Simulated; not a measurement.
# Si on Ti(0001): change of the work function, part 2 of 5

How does Si on the fcc site change the work function of Ti(0001) as the layer fills?

Plane-wave DFT, PBE, built-in PAW (the session's first sound run).

So far, work function, upper face (eV): step 2 (the clean slab) 4.37.

**3. Adsorbate added, k-mesh 4×4×1, coverage 0.111 ML**

System of this step: Si/Ti(0001). The cell holds 37 atoms: 36 Ti and 1 Si. Its edges and angles: a = 8.850 Å, b = 8.850 Å, c = 27.201 Å, α = 90.0°, β = 90.0°, γ = 60.0°. Vacuum lies along c.

The clean slab as it ended is repeated in the plane and the adsorbate is set on one face; the cell's size fixes the coverage, and the k-mesh shrinks with it to keep the sampling density about even. Adsorbate and upper layers relax, since the dipole depends on the height.

File input.yaml:

```yaml
crystal:
  lattice:
    - [8.8500000001, 0.0, 0.0]
    - [4.425, 7.6643248235, 0.0]
    - [0.0, 0.0, 27.2007603997]
  atoms:
    - { symbol: Ti, position: [0.2222222222, 0.2222222222, 0.3308731031] }
    - { symbol: Ti, position: [0.0, 0.0, 0.4169846663] }
    - { symbol: Ti, position: [0.2222222222, 0.2222222222, 0.5055962999] }
    - { symbol: Ti, position: [0.0, 0.0, 0.5853247646] }
    - { symbol: Ti, position: [0.2222222222, 0.5555555556, 0.3308731031] }
    - { symbol: Ti, position: [0.0, 0.3333333333, 0.4169846663] }
    - { symbol: Ti, position: [0.2222222222, 0.5555555556, 0.5055962999] }
    - { symbol: Ti, position: [0.0, 0.3333333333, 0.5853247646] }
    - { symbol: Ti, position: [0.2222222222, 0.8888888889, 0.3308731031] }
    - { symbol: Ti, position: [0.0, 0.6666666667, 0.4169846663] }
    - { symbol: Ti, position: [0.2222222222, 0.8888888889, 0.5055962999] }
    - { symbol: Ti, position: [0.0, 0.6666666667, 0.5853247646] }
    - { symbol: Ti, position: [0.5555555556, 0.2222222222, 0.3308731031] }
    - { symbol: Ti, position: [0.3333333333, 0.0, 0.4169846663] }
    - { symbol: Ti, position: [0.5555555556, 0.2222222222, 0.5055962999] }
    - { symbol: Ti, position: [0.3333333333, 0.0, 0.5853247646] }
    - { symbol: Ti, position: [0.5555555556, 0.5555555556, 0.3308731031] }
    - { symbol: Ti, position: [0.3333333333, 0.3333333333, 0.4169846663] }
    - { symbol: Ti, position: [0.5555555556, 0.5555555556, 0.5055962999] }
    - { symbol: Ti, position: [0.3333333333, 0.3333333333, 0.5853247646] }
    - { symbol: Ti, position: [0.5555555556, 0.8888888889, 0.3308731031] }
    - { symbol: Ti, position: [0.3333333333, 0.6666666667, 0.4169846663] }
    - { symbol: Ti, position: [0.5555555556, 0.8888888889, 0.5055962999] }
    - { symbol: Ti, position: [0.3333333333, 0.6666666667, 0.5853247646] }
    - { symbol: Ti, position: [0.8888888889, 0.2222222222, 0.3308731031] }
    - { symbol: Ti, position: [0.6666666667, 0.0, 0.4169846663] }
    - { symbol: Ti, position: [0.8888888889, 0.2222222222, 0.5055962999] }
    - { symbol: Ti, position: [0.6666666667, 0.0, 0.5853247646] }
    - { symbol: Ti, position: [0.8888888889, 0.5555555556, 0.3308731031] }
    - { symbol: Ti, position: [0.6666666667, 0.3333333333, 0.4169846663] }
    - { symbol: Ti, position: [0.8888888889, 0.5555555556, 0.5055962999] }
    - { symbol: Ti, position: [0.6666666667, 0.3333333333, 0.5853247646] }
    - { symbol: Ti, position: [0.8888888889, 0.8888888889, 0.3308731031] }
    - { symbol: Ti, position: [0.6666666667, 0.6666666667, 0.4169846663] }
    - { symbol: Ti, position: [0.8888888889, 0.8888888889, 0.5055962999] }
    - { symbol: Ti, position: [0.6666666667, 0.6666666667, 0.5853247646] }
    - { symbol: Si, position: [0.1111111111, 0.1111111111, 0.6691268969] }
kpoints:
  mp_grid: { grid: [4, 4, 1] }
hamiltonian:
  xc: pbe
scf:
  occupations: { method: fermi_dirac, width: 0.1 }
  convergence: { dr2_threshold: 1.0e-08 }
efield:
  axis: 3
  dipole_correction: true
  ramp_position: 0.97
  ramp_width: 0.06
relax:
  f_tol: 0.02
  max_steps: 60
  constraints:
    - { sites: [0, 1, 4, 5, 8, 9, 12, 13, 16, 17, 20, 21, 24, 25, 28, 29, 32, 33] }
output:
  bader: true
  write_potential: true
  write_density: true
  volumetric_format: npy
```

Run with:

```sh
dft run input.yaml --threads 4 --pin off --max-ram 12288MiB --backend cpu --events-out ev --progress --plain --runs-dir out
```

Numbers of over 12 decimals in the logs are rounded to 6 here.

What it wrote:

```text
[...]
Crystal: 37 atoms, lattice volume = 1845.008 Å³
Basis set: ecut = 420 eV, 36061 PW (Γ), exchange–correlation on 120×120×384 points (8 copies of the dense FFT grid, shifted against one another)
Bands: 262, of which v1, the nominal top of the filled ones, is band 218 counted from 1 (217 counted from 0)
Symmetry: 6 space group operations
[...]
k-points: 4 of 16 (time reversal used)
[...]
SCF iter   1: F=—  HF=-90607.518302 eV  |F-HF|=—  |Δ(HF+E_count)|=         —  Δρ=6.51e-3  dr2=9.00e0  ethr=1.77e-3  p=-0.145 e·Å  D=-1.42e-2 V/Å  ΔV_dip=0.39 eV  dr2_dipole=3.02e0  V_vac-E_F(+/−)=4.49/4.11 eV  ⟨swp⟩=10.0  Hψ=5179  notcnv=0
[...]
SCF iter  11: F=-90607.442281 eV  HF=-90607.442281 eV  |F-HF|=9.31e-10  |Δ(HF+E_count)|=   1.00e-8  Δρ=2.14e-7  dr2=3.18e-9  ethr=2.29e-12  p=-0.115 e·Å  D=-1.13e-2 V/Å  ΔV_dip=0.31 eV  dr2_dipole=6.91e-10  V_vac-E_F(+/−)=4.72/4.42 eV  ⟨swp⟩=11.0  Hψ=6243  notcnv=0
SCF 1 converged in 11 iterations: F = -90607.442281 eV  dr2 = 3.18e-9
[...]
relax step   1: F+E_penalty+E_count = -90607.44228113 eV  Δ(F+E_penalty+E_count) = +0.000e0 eV  max|allowed force component| = 1.956e0 eV/Å  Δτ_max = 0.0000 Å  (11 SCF iters, accepted)
[...]
SCF iter   1: F=—  HF=-90607.971596 eV  |F-HF|=—  |Δ(HF+E_count)|=         —  Δρ=3.72e-3  dr2=1.32e0  ethr=2.69e-4  p=-0.115 e·Å  D=-1.13e-2 V/Å  ΔV_dip=0.31 eV  dr2_dipole=5.39e-2  V_vac-E_F(+/−)=4.72/4.42 eV  ⟨swp⟩=1.2  Hψ=2950  notcnv=0
[...]
eigensolver tolerance schedule calibrated: the retry pair's looser diagonalisation under-reported the residual by θ = 0.11 (0.10/decade); ethr = c·dr2/N_el runs at the constant in force after the calibration composes with the one it found (an armed cap, an earlier calibration), c = 9.6e-2
[...]
SCF iter   2: F=—  HF=-90607.878562 eV  |F-HF|=—  |Δ(HF+E_count)|=   9.30e-2  Δρ=1.84e-3  dr2=1.64e-1  ethr=2.69e-4  p=-0.093 e·Å  D=-9.12e-3 V/Å  ΔV_dip=0.25 eV  dr2_dipole=1.18e-3  V_vac-E_F(+/−)=4.66/4.41 eV  ⟨swp⟩=2.8  Hψ=1549  notcnv=0
[...]
SCF iter  10: F=-90607.865016 eV  HF=-90607.865016 eV  |F-HF|=6.85e-9  |Δ(HF+E_count)|=   4.33e-8  Δρ=3.79e-7  dr2=6.24e-9  ethr=2.21e-12  p=-0.094 e·Å  D=-9.26e-3 V/Å  ΔV_dip=0.25 eV  dr2_dipole=2.62e-10  V_vac-E_F(+/−)=4.66/4.41 eV  ⟨swp⟩=18.5  Hψ=10100  notcnv=0
SCF 2 converged in 10 iterations: F = -90607.865016 eV  dr2 = 6.24e-9
relax step   2: F+E_penalty+E_count = -90607.86501644 eV  Δ(F+E_penalty+E_count) = -4.227e-1 eV  max|allowed force component| = 1.112e0 eV/Å  Δτ_max = 0.1948 Å  (10 SCF iters, accepted)
SCF iter   1: F=—  HF=-90608.040161 eV  |F-HF|=—  |Δ(HF+E_count)|=         —  Δρ=3.37e-3  dr2=1.50e0  ethr=2.47e-3  p=-0.094 e·Å  D=-9.26e-3 V/Å  ΔV_dip=0.25 eV  dr2_dipole=3.19e-1  V_vac-E_F(+/−)=4.67/4.42 eV  ⟨swp⟩=3.0  Hψ=1804  notcnv=0
[...]
SCF iter  10: F=-90607.983274 eV  HF=-90607.983274 eV  |F-HF|=3.89e-9  |Δ(HF+E_count)|=   4.30e-8  Δρ=3.13e-7  dr2=5.44e-9  ethr=2.29e-12  p=-0.070 e·Å  D=-6.84e-3 V/Å  ΔV_dip=0.19 eV  dr2_dipole=5.07e-10  V_vac-E_F(+/−)=4.60/4.41 eV  ⟨swp⟩=16.2  Hψ=10044  notcnv=0
SCF 3 converged in 10 iterations: F = -90607.983274 eV  dr2 = 5.44e-9
[...]
relax step   3: F+E_penalty+E_count = -90607.98327397 eV  Δ(F+E_penalty+E_count) = -1.183e-1 eV  max|allowed force component| = 2.213e-1 eV/Å  Δτ_max = 0.1948 Å  (10 SCF iters, accepted)
[...]
relax step   4: F+E_penalty+E_count = -90608.02227438 eV  Δ(F+E_penalty+E_count) = -3.900e-2 eV  max|allowed force component| = 5.041e-2 eV/Å  Δτ_max = 0.0876 Å  (10 SCF iters, accepted)
[...]
relax step   5: F+E_penalty+E_count = -90608.02728437 eV  Δ(F+E_penalty+E_count) = -5.010e-3 eV  max|allowed force component| = 2.726e-2 eV/Å  Δτ_max = 0.0258 Å  (10 SCF iters, accepted)
SCF iter   1: F=—  HF=-90608.026974 eV  |F-HF|=—  |Δ(HF+E_count)|=         —  Δρ=3.23e-4  dr2=8.78e-3  ethr=4.51e-5  p=-0.056 e·Å  D=-5.45e-3 V/Å  ΔV_dip=0.15 eV  dr2_dipole=9.60e-4  V_vac-E_F(+/−)=4.56/4.41 eV  ⟨swp⟩=2.0  Hψ=1314  notcnv=0
[...]
SCF iter   8: F=-90608.027795 eV  HF=-90608.027795 eV  |F-HF|=1.03e-8  |Δ(HF+E_count)|=   5.05e-8  Δρ=2.11e-7  dr2=1.04e-9  ethr=2.29e-12  p=-0.054 e·Å  D=-5.32e-3 V/Å  ΔV_dip=0.14 eV  dr2_dipole=7.07e-15  V_vac-E_F(+/−)=4.56/4.41 eV  ⟨swp⟩=12.8  Hψ=7759  notcnv=0
SCF 6 converged in 8 iterations: F = -90608.027795 eV  dr2 = 1.04e-9
relax step   6: F+E_penalty+E_count = -90608.02779484 eV  Δ(F+E_penalty+E_count) = -5.105e-4 eV  max|allowed force component| = 5.199e-3 eV/Å  Δτ_max = 0.0071 Å  (8 SCF iters, accepted)
NSCF: frozen V_eff on 4 k-points
[...]
SCF converged after 8 iterations
Free energy (F): -90608.027795 eV
[...]
Internal energy: -90605.789256 eV  (E = F + TS)
E sigma→0 (E₀):  -90606.908525 eV
Entropy (-TS):   -2.238539 eV (-60.501 meV/atom)
Fermi energy:    1.801305 eV
Dipole field:    D = -0.005324 V/Å  (p = -0.054281 e·Å, saw-weighted, corrected)
Work function:   Φ+ = 4.5572 eV   Φ− = 4.4124 eV
[...]
--- Forces (eV/Å), atoms counted from 1 ---
  atom   1  Ti    -0.01149772    -0.00663821     0.56966945
  atom   2  Ti     0.01210996     0.00699169    -0.64075408
  atom   3  Ti     0.00016018     0.00009248     0.00015868
  atom   4  Ti    -0.00057472    -0.00033182     0.00519887
  atom   5  Ti    -0.01344851     0.00776450     0.62592132
  atom   6  Ti     0.00000000    -0.01398338    -0.64075408
  atom   7  Ti    -0.00047775     0.00027583     0.00051954
  atom   8  Ti    -0.00000000     0.00066363     0.00519887
  atom   9  Ti    -0.00000000     0.01327642     0.56966945
  atom  10  Ti     0.08103883    -0.04678779    -0.59135144
  atom  11  Ti     0.00000000    -0.00018496     0.00015868
  atom  12  Ti    -0.00341526     0.00197180    -0.00394029
  atom  13  Ti     0.00000000    -0.01552900     0.62592132
  atom  14  Ti    -0.01210996     0.00699169    -0.64075408
  atom  15  Ti     0.00000000    -0.00055166     0.00051954
  atom  16  Ti     0.00057472    -0.00033182     0.00519887
  atom  17  Ti     0.01344851     0.00776450     0.62592132
  atom  18  Ti     0.04297862     0.02481372    -0.52977944
  atom  19  Ti     0.00047775     0.00027583     0.00051954
  atom  20  Ti    -0.00196157    -0.00113251    -0.00288657
  atom  21  Ti    -0.00801051     0.00462487     0.56727525
  atom  22  Ti     0.00000000    -0.04962744    -0.52977944
  atom  23  Ti     0.00040425    -0.00023339     0.00125006
  atom  24  Ti    -0.00000000     0.00226503    -0.00288657
  atom  25  Ti     0.01149772    -0.00663821     0.56966945
  atom  26  Ti    -0.00000000     0.09357558    -0.59135144
  atom  27  Ti    -0.00016018     0.00009248     0.00015868
  atom  28  Ti     0.00000000    -0.00394360    -0.00394029
  atom  29  Ti     0.00000000    -0.00924974     0.56727525
  atom  30  Ti    -0.04297862     0.02481372    -0.52977944
  atom  31  Ti    -0.00000000     0.00046678     0.00125006
  atom  32  Ti     0.00196157    -0.00113251    -0.00288657
  atom  33  Ti     0.00801051     0.00462487     0.56727525
  atom  34  Ti    -0.08103883    -0.04678779    -0.59135144
  atom  35  Ti    -0.00040425    -0.00023339     0.00125006
  atom  36  Ti     0.00341526     0.00197180    -0.00394029
  atom  37  Si     0.00000000    -0.00000000    -0.00382677
  max |Σ_I F_I| component: 1.73e-5 eV/Å
--- Band table (eV) ---
  k-point 0: bands = [... 214 lower, 1.7759, 1.7759, 1.8322, 1.8434, 1.8434, 1.8796, 1.8796, 1.8914, ... 40 higher]
  k-point 1: bands = [... 214 lower, 1.7065, 1.7449, 1.7609, 1.7736, 1.8369, 1.8498, 1.8546, 1.8804, ... 40 higher]
  k-point 2: bands = [... 214 lower, 1.7267, 1.7769, 1.7797, 1.8090, 1.8122, 1.8241, 1.8753, 1.9412, ... 40 higher]
  k-point 3: bands = [... 214 lower, 1.6917, 1.7298, 1.7779, 1.8104, 1.8163, 1.8524, 1.8782, 1.9084, ... 40 higher]
--- Relaxed structure (6 steps of the walk, 6 accepted, 0 SCFs on fresh bases) ---
  F+E_penalty+E_count = -90608.02779484 eV   max|allowed force component| = 5.199e-3 eV/Å
  atoms:
    - { symbol: Ti, position: [0.222222, 0.222222, 0.3308731031] }
    - { symbol: Ti, position: [1.111110140331376e-11, 1.1111101403313758e-11, 0.4169846663] }
    - { symbol: Ti, position: [0.224159, 0.224159, 0.503856] }
    - { symbol: Ti, position: [-0.000857529, -0.000857529, 0.582904] }
    - { symbol: Ti, position: [0.222222, 0.555556, 0.3308731031] }
    - { symbol: Ti, position: [1.1111139786024182e-11, 0.333333, 0.4169846663] }
    - { symbol: Ti, position: [0.221954, 0.555690, 0.508006] }
    - { symbol: Ti, position: [-0.000857529, 0.335048, 0.582904] }
    - { symbol: Ti, position: [0.222222, 0.888889, 0.3308731031] }
    - { symbol: Ti, position: [-2.2222224060897133e-11, 0.666667, 0.4169846663] }
    - { symbol: Ti, position: [0.224159, 0.885015, 0.503856] }
    - { symbol: Ti, position: [-0.00531358, 0.669323, 0.586231] }
    - { symbol: Ti, position: [0.555556, 0.222222, 0.3308731031] }
    - { symbol: Ti, position: [0.333333, 1.1111101403313757e-11, 0.4169846663] }
    - { symbol: Ti, position: [0.555690, 0.221954, 0.508006] }
    - { symbol: Ti, position: [0.335048, -0.000857529, 0.582904] }
    - { symbol: Ti, position: [0.555556, 0.555556, 0.3308731031] }
    - { symbol: Ti, position: [0.333333, 0.333333, 0.4169846663] }
    - { symbol: Ti, position: [0.555690, 0.555690, 0.508006] }
    - { symbol: Ti, position: [0.329356, 0.329356, 0.588647] }
    - { symbol: Ti, position: [0.555556, 0.888889, 0.3308731031] }
    - { symbol: Ti, position: [0.333333, 0.666667, 0.4169846663] }
    - { symbol: Ti, position: [0.560217, 0.886558, 0.503660] }
    - { symbol: Ti, position: [0.329356, 0.674622, 0.588647] }
    - { symbol: Ti, position: [0.888889, 0.222222, 0.3308731031] }
    - { symbol: Ti, position: [0.666667, -2.222223468803194e-11, 0.4169846663] }
    - { symbol: Ti, position: [0.885015, 0.224159, 0.503856] }
    - { symbol: Ti, position: [0.669323, -0.00531358, 0.586231] }
    - { symbol: Ti, position: [0.888889, 0.555556, 0.3308731031] }
    - { symbol: Ti, position: [0.666667, 0.333333, 0.4169846663] }
    - { symbol: Ti, position: [0.886558, 0.560217, 0.503660] }
    - { symbol: Ti, position: [0.674622, 0.329356, 0.588647] }
    - { symbol: Ti, position: [0.888889, 0.888889, 0.3308731031] }
    - { symbol: Ti, position: [0.666667, 0.666667, 0.4169846663] }
    - { symbol: Ti, position: [0.886558, 0.886558, 0.503660] }
    - { symbol: Ti, position: [0.669323, 0.669323, 0.586231] }
    - { symbol: Si, position: [0.111111, 0.111111, 0.650750] }
--- Bader charges: 37 sites ---
  site symbol  charge [e]  shift [e]
     0     Ti     -0.0597     0.0000
     1     Ti      0.0754     0.0000
     2     Ti      0.1090     0.0000
     3     Ti      0.2123     0.0008
     4     Ti     -0.0539     0.0000
     5     Ti      0.0755     0.0000
     6     Ti      0.1746     0.0000
     7     Ti      0.2123     0.0008
     8     Ti     -0.0597     0.0000
     9     Ti      0.0676     0.0000
    10     Ti      0.1090     0.0000
    11     Ti     -0.2114     0.0000
    12     Ti     -0.0539     0.0000
    13     Ti      0.0754     0.0000
    14     Ti      0.1746     0.0000
    15     Ti      0.2123     0.0008
    16     Ti     -0.0539     0.0000
    17     Ti      0.0130     0.0000
    18     Ti      0.1746     0.0000
    19     Ti     -0.0567     0.0000
    20     Ti     -0.0554     0.0000
    21     Ti      0.0100     0.0000
    22     Ti      0.1311     0.0000
    23     Ti     -0.0567     0.0000
    24     Ti     -0.0597     0.0000
    25     Ti      0.0676     0.0000
    26     Ti      0.1089     0.0000
    27     Ti     -0.2114     0.0000
    28     Ti     -0.0554     0.0000
    29     Ti      0.0101     0.0000
    30     Ti      0.1311     0.0000
    31     Ti     -0.0567     0.0000
    32     Ti     -0.0554     0.0000
    33     Ti      0.0679     0.0000
    34     Ti      0.1311     0.0000
    35     Ti     -0.2114     0.0000
    36     Si     -1.0322     0.0024
  estimated error of the sums over rays = 8.0e-4 e
```

Elapsed: 16 min, on 4 threads of Arm Neoverse V1, shared host; peak memory 7.9 GiB; 45 min of CPU time.

Step by step:

| step | energy less that of the first step (eV) | largest force component (eV/Å) |
| --- | --- | --- |
| 1 | 0.0000 | 1.9562 |
| 2 | -0.4227 | 1.1116 |
| 3 | -0.5410 | 0.2213 |
| 4 | -0.5800 | 0.0504 |
| 5 | -0.5850 | 0.0273 |
| 6 | -0.5855 | 0.0052 |

Forces are held to the 6 operations that the run works with; a distortion that breaks them can't arise in this run.

The atoms that moved most (Å):

| atom | dx | dy | dz | length |
| --- | --- | --- | --- | --- |
| Si37 | 0.000 | 0.000 | -0.500 | 0.500 |
| Ti20 | -0.053 | -0.030 | 0.090 | 0.109 |
| Ti32 | 0.053 | -0.030 | 0.090 | 0.109 |
| Ti24 | 0.000 | 0.061 | 0.090 | 0.109 |
| Ti4 | -0.011 | -0.007 | -0.066 | 0.067 |
| Ti16 | 0.011 | -0.007 | -0.066 | 0.067 |
| Ti8 | 0.000 | 0.013 | -0.066 | 0.067 |
| Ti19 | 0.002 | 0.001 | 0.066 | 0.066 |

The relaxed structure:

```
Ti Si
1.0
     8.85000    0.00000    0.00000
     4.42500    7.66432    0.00000
     0.00000    0.00000   27.20076
Ti Si
36 1
Direct
  0.22222 0.22222 0.33087
  0.00000 0.00000 0.41698
  0.22416 0.22416 0.50386
  0.99914 0.99914 0.58290
  0.22222 0.55556 0.33087
  0.00000 0.33333 0.41698
  0.22195 0.55569 0.50801
  0.99914 0.33505 0.58290
  0.22222 0.88889 0.33087
  0.00000 0.66667 0.41698
  0.22416 0.88502 0.50386
  0.99469 0.66932 0.58623
  0.55556 0.22222 0.33087
  0.33333 0.00000 0.41698
  0.55569 0.22195 0.50801
  0.33505 0.99914 0.58290
  0.55556 0.55556 0.33087
  0.33333 0.33333 0.41698
  0.55569 0.55569 0.50801
  0.32936 0.32936 0.58865
  0.55556 0.88889 0.33087
  0.33333 0.66667 0.41698
  0.56022 0.88656 0.50366
  0.32936 0.67462 0.58865
  0.88889 0.22222 0.33087
  0.66667 0.00000 0.41698
  0.88502 0.22416 0.50386
  0.66932 0.99469 0.58623
  0.88889 0.55556 0.33087
  0.66667 0.33333 0.41698
  0.88656 0.56022 0.50366
  0.67462 0.32936 0.58865
  0.88889 0.88889 0.33087
  0.66667 0.66667 0.41698
  0.88656 0.88656 0.50366
  0.66932 0.66932 0.58623
  0.11111 0.11111 0.65075
```

Numbers from this step:

```
energy at zero smearing        : -90606.9085 eV
work function, upper face      : 4.557 eV
work function, lower face      : 4.412 eV
dipole along the normal        : -0.05428 e·Å
step between the vacuum levels : 0.1448 eV
```

Running mean over 2.342 Å of the planar mean; the ramp of the sawtooth is left out. Electron's electrostatic potential energy less the Fermi level against z:

| z (Å) | electron's electrostatic potential energy less the Fermi level (eV) |
| --- | --- |
| 3.5 | 4.41 |
| 4.0 | 4.41 |
| 4.5 | 4.41 |
| 5.0 | 4.39 |
| 5.5 | 4.35 |
| 6.0 | 4.23 |
| 6.5 | 3.88 |
| 7.0 | 2.88 |
| 7.5 | 0.387 |
| 8.0 | -3.13 |
| 8.5 | -5.89 |
| 9.0 | -6.73 |
| 9.5 | -6.71 |
| 10.0 | -6.59 |
| 10.5 | -6.56 |
| 11.0 | -6.58 |
| 11.5 | -6.57 |
| 12.0 | -6.43 |
| 12.5 | -6.31 |
| 13.0 | -6.37 |
| 13.5 | -6.57 |
| 14.0 | -6.89 |
| 14.5 | -7.37 |
| 15.0 | -7.48 |
| 15.5 | -7.18 |
| 16.0 | -6.85 |
| 16.5 | -5.99 |
| 17.0 | -3.46 |
| 17.5 | -0.181 |
| 18.0 | 2.10 |
| 18.5 | 3.15 |
| 19.0 | 3.87 |
| 19.5 | 4.32 |
| 20.0 | 4.49 |
| 20.5 | 4.54 |
| 21.0 | 4.55 |
| 21.5 | 4.56 |
| 22.0 | 4.56 |
| 22.5 | 4.56 |
| 23.0 | 4.56 |
| 23.5 | 4.56 |
| 24.0 | 4.56 |

The relaxation took 6 steps and lowered the energy by 0.59 eV; the largest force on the free atoms ends at 0.0052 eV/Å.

The covered face has 4.56 eV, +0.18 eV against the clean one; the bare back face has moved by -0.01 eV, a measure of how thin the slab is.

[end of part 2 of 5]

[Logs are printed without paths, hosts, clocks, repeated set-up lines and the standing remarks that a program may print on its own settings, such as how far it seeks lower states.]

[Hosts, paths, dates, database ids (printed as entryN), source tags and the programs' standing remarks are cut or masked in the printed files.]

[Maps of the electrostatic potential energy from the program leave out the sawtooth potential of an applied field or a dipole correction, so their vacuum need not be flat; planar profiles and work functions include it.]
